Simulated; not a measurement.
A 12-atom cell of HfSnO4 built on monoclinic HfO2 (relaxed group P2_12_12) at its r2SCAN geometry, run in a plane-wave code at 2 levels of theory. Values at 0 K without nuclear motion; spin polarisation is off, and the phase may be a hypothetical one.

The HSE06 input:
```yaml
crystal:
  lattice:
    - [5.1837673485, 0.0, 0.4194934157]
    - [0.0, 4.8573438549, 0.0]
    - [-0.4617746759, 0.0, 5.7059916197]
  atoms:
    - { symbol: Hf, position: [0.2500009141, 0.4999975109, 0.4318814627] }
    - { symbol: Hf, position: [0.7499990859, 0.9999975109, 0.5681185373] }
    - { symbol: Sn, position: [0.7500010027, 0.5000014702, 0.0744091109] }
    - { symbol: Sn, position: [0.2499989973, 1.4702e-06, 0.9255908891] }
    - { symbol: O, position: [0.422374603, 0.7783209801, 0.6465704143] }
    - { symbol: O, position: [0.577625397, 0.2783209801, 0.3534295857] }
    - { symbol: O, position: [0.5758663246, 0.2319237074, 0.8536893032] }
    - { symbol: O, position: [0.4241336754, 0.7319237074, 0.1463106968] }
    - { symbol: O, position: [0.075867984, 0.26807963, 0.1463093999] }
    - { symbol: O, position: [0.924132016, 0.76807963, 0.8536906001] }
    - { symbol: O, position: [0.9223744462, 0.7216767013, 0.353432553] }
    - { symbol: O, position: [0.0776255538, 0.2216767013, 0.646567447] }
kpoints:
  mp_grid: { grid: [4, 4, 4] }
  band_path:
    path:
      - [0.0, 0.0, 0.0]
      - [0.0, 0.5, 0.0]
      - [0.5, 0.5, -1.9701e-06]
      - [0.5, 0.0, -1.9701e-06]
      - [0.0, 0.0, -0.5]
      - [0.0, 0.5, -0.5]
      - [0.5, 0.5, -0.5000019701]
      - [0.5, 0.0, -0.5000019701]
      - [0.0, 0.354167, 0.0]
    npoints: 1
hamiltonian:
  xc: hse06
scf:
  occupations: { method: fixed }
  n_extra_bands: 7
output:
  forces: true
  stress: true
  eigenvalues: true
```

Main results, then, where recorded, the levels near the gap in eV from the Fermi energy (columns number the bands from 0), one row a point of the path (Γ, X, S, Y, Z, U, R, T, Γ–X (0.71)):
```
Crystal: 12 atoms, lattice volume = 144.614 Å³
Symmetry: 4 space group operations
Space group: P21212 (ITA 18)
```
```
Basis set: ecut = 420 eV, 2843 PW (Γ)
Bands: 71, of which v1, the nominal top of the filled ones, is band 64 counted from 1 (63 counted from 0)
k-points: 27 of 64 (time reversal used)
Exchange kernel: α = 0.2500, screened, ω = 0.2079 Å⁻¹, Wigner–Seitz truncation, v(0) = 1045.7635 eV·Å³, q-mesh 4×4×4
hybrid outer 1: dexx = +7.200e-2 eV, tail = 2.30e-3 eV
hybrid outer 2: dexx = +8.636e-6 eV, tail = 4.27e-7 eV, Δε = 8.05e-3 eV, ΔF = 1.08e-2 eV/Å
hybrid outer 3: dexx = +8.714e-9 eV, tail = 4.65e-9 eV, Δε = 1.31e-4 eV, ΔF = 1.89e-4 eV/Å
Free energy (F): -48048.801132 eV
Fermi energy:    9.746614 eV
--- Forces (eV/Å), atoms counted from 1 ---
  atom   1  Hf      0.00557      0.00000    -0.06879
  atom   2  Hf    -0.00557      0.00000      0.06879
  atom   3  Sn    -0.00162      0.00000      0.02007
  atom   4  Sn      0.00162      0.00000    -0.02007
  atom   5  O     -0.02745      0.05220      0.03334
  atom   6  O       0.02745      0.05220    -0.03334
  atom   7  O     -0.02688    -0.00092      0.08863
  atom   8  O       0.02688    -0.00092    -0.08863
  atom   9  O     -0.01228      0.00092    -0.09180
  atom  10  O       0.01228      0.00092      0.09180
  atom  11  O     -0.02174    -0.05220    -0.03733
  atom  12  O       0.02174    -0.05220      0.03733
--- Stress (GPa, compression-positive) ---
       -0.644980       0.000000      -0.001008
        0.000000      -0.541445       0.000000
       -0.001008       0.000000      -0.632608
  P = ⅓ Tr σ = -0.6063 GPa (-6.063 kbar)
```
```tsv
band_61	band_62	band_63	band_64	band_65	band_66
-0.082	-0.041	-0.006	4.867	6.783	7.311
-0.214	-0.051	-0.051	6.546	6.546	7.911
-0.344	-0.149	-0.149	6.799	6.799	7.376
-0.457	-0.088	-0.088	5.830	5.830	7.898
-0.883	-0.203	-0.004	5.965	7.027	7.279
-0.588	-0.212	-0.212	6.817	6.817	8.091
-0.728	-0.405	-0.405	6.809	6.809	7.294
-0.533	-0.150	-0.150	6.806	6.806	7.360
-0.199	-0.107	0.009	6.078	6.826	7.632
```

The HSE06 gap is indirect, 4.86 eV (Γ–X (0.71 of the way from Γ) to Γ), below the direct gap of 4.87 eV at Γ. Least and direct gap differ so little that the kind isn't settled.

PBE0. Against the first input these blocks differ (the band path and keys that only write files left aside):
```yaml
hamiltonian:
  xc: pbe0
```

```
Basis set: ecut = 420 eV, 2843 PW (Γ)
Bands: 71, of which v1, the nominal top of the filled ones, is band 64 counted from 1 (63 counted from 0)
k-points: 27 of 64 (time reversal used)
Exchange kernel: α = 0.2500, full range, Wigner–Seitz truncation, v(0) = 15074.2730 eV·Å³, q-mesh 4×4×4
hybrid outer 1: dexx = +9.277e-2 eV, tail = 2.46e-3 eV
hybrid outer 2: dexx = +9.783e-6 eV, tail = 6.50e-7 eV, Δε = 8.88e-3 eV, ΔF = 1.14e-2 eV/Å
hybrid outer 3: dexx = +9.288e-9 eV, tail = 5.04e-9 eV, Δε = 1.46e-4 eV, ΔF = 1.66e-4 eV/Å
Free energy (F): -48043.434773 eV
Fermi energy:    9.348446 eV
--- Forces (eV/Å), atoms counted from 1 ---
  atom   1  Hf      0.00504      0.00000    -0.06223
  atom   2  Hf    -0.00504      0.00000      0.06223
  atom   3  Sn    -0.00086      0.00000      0.01062
  atom   4  Sn      0.00086      0.00000    -0.01062
  atom   5  O     -0.03232      0.05191      0.03899
  atom   6  O       0.03232      0.05191    -0.03899
  atom   7  O     -0.02823      0.00428      0.09368
  atom   8  O       0.02823      0.00428    -0.09368
  atom   9  O     -0.01279    -0.00428    -0.09700
  atom  10  O       0.01279    -0.00428      0.09700
  atom  11  O     -0.02563    -0.05191    -0.04368
  atom  12  O       0.02563    -0.05191      0.04368
--- Stress (GPa, compression-positive) ---
       -0.657506       0.000000       0.001103
        0.000000      -0.593232       0.000000
        0.001103       0.000000      -0.671041
  P = ⅓ Tr σ = -0.6406 GPa (-6.406 kbar)
```
```tsv
band_61	band_62	band_63	band_64	band_65	band_66
-0.075	-0.040	-0.006	5.606	7.559	8.088
-0.213	-0.051	-0.051	7.313	7.313	8.692
-0.341	-0.151	-0.151	7.571	7.571	8.153
-0.456	-0.089	-0.089	6.594	6.594	8.676
-0.883	-0.204	-0.001	6.732	7.799	8.056
-0.586	-0.213	-0.213	7.592	7.592	8.871
-0.732	-0.410	-0.410	7.582	7.582	8.066
-0.529	-0.149	-0.149	7.583	7.583	8.134
-0.195	-0.107	0.009	6.838	7.598	8.410
```

With PBE0 the valence top lies at Γ–X (0.71 of the way from Γ) and the conduction bottom at Γ, 5.60 eV higher; the smallest vertical gap, at Γ, is 5.61 eV. Least and direct gap differ so little that the kind isn't settled. The mean pressure at these positions is -0.6 GPa, compression counted positive. (The program warns that its thresholds are loose for a hybrid's stress.)

Totals of different functionals can't be compared.

The runs are scalar-relativistic, without spin-orbit coupling.

The meshes of the hybrids are coarse, so their gaps aren't converged to the digits shown.

Wall time of the runs with 12 atoms in the input: PBE band structure, 26 s; r2SCAN relaxation, 59 s; PBE0 single point, 2 min; HSE06 single point, 2.1 min; PBE relaxation, 3.8 min. They ran on one NVIDIA H100 GPU, with 2 threads of AMD EPYC 7R13 (Zen 3). Each time covers all that its run computed. The hosts were shared, and the program was a development build.
